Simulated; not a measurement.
Al3Sb2P as one 6-atom ordering on the zincblende lattice, 6 atoms and 44 valence electrons in a cell of about 157 Å³, was run 7 times, each time on 4 threads of Arm Neoverse V1 (shared host).

```json
{"run": "relaxation, PBE", "k mesh": "8×8×8", "irreducible k": "95", "cutoff (eV)": "420", "plane waves": "3107", "bands": "28", "SCF iterations": "49", "wall time": "97 s", "peak host memory (GiB)": "0.69"}
{"run": "relaxation, r2SCAN", "k mesh": "6×6×6", "irreducible k": "46", "cutoff (eV)": "500", "plane waves": "3995", "bands": "28", "SCF iterations": "32", "wall time": "?", "peak host memory (GiB)": "?"}
{"run": "bands, PBE", "k mesh": "8×8×8", "irreducible k": "95", "cutoff (eV)": "420", "plane waves": "3027", "bands": "27", "SCF iterations": "7", "wall time": "18 s", "peak host memory (GiB)": "0.63"}
{"run": "single point, r2SCAN", "k mesh": "8×8×8", "irreducible k": "95", "cutoff (eV)": "500", "plane waves": "3995", "bands": "27", "SCF iterations": "7", "wall time": "?", "peak host memory (GiB)": "?"}
{"run": "single point, HSE06", "k mesh": "4×4×4", "irreducible k": "18", "cutoff (eV)": "420", "plane waves": "3027", "bands": "27", "SCF iterations": "17", "wall time": "2.6 min", "peak host memory (GiB)": "3.3"}
{"run": "single point, PBE+SOC", "k mesh": "8×8×8", "irreducible k": "95", "cutoff (eV)": "420", "plane waves": "3027", "bands": "54", "SCF iterations": "8", "wall time": "?", "peak host memory (GiB)": "?"}
{"run": "single point, PBE0", "k mesh": "4×4×4", "irreducible k": "18", "cutoff (eV)": "420", "plane waves": "3027", "bands": "27", "SCF iterations": "16", "wall time": "2.5 min", "peak host memory (GiB)": "3.3"}
```

Problem. What time and memory did the runs marked ? need?

Solution.

| run | wall time | peak host memory (GiB) |
| --- | --- | --- |
| single point, r2SCAN | 24 s | 0.94 |
| relaxation, r2SCAN | 59 s | 0.85 |
| single point, PBE+SOC | 75 s | 1.8 |

Only the levels marked +SOC include spin-orbit coupling.
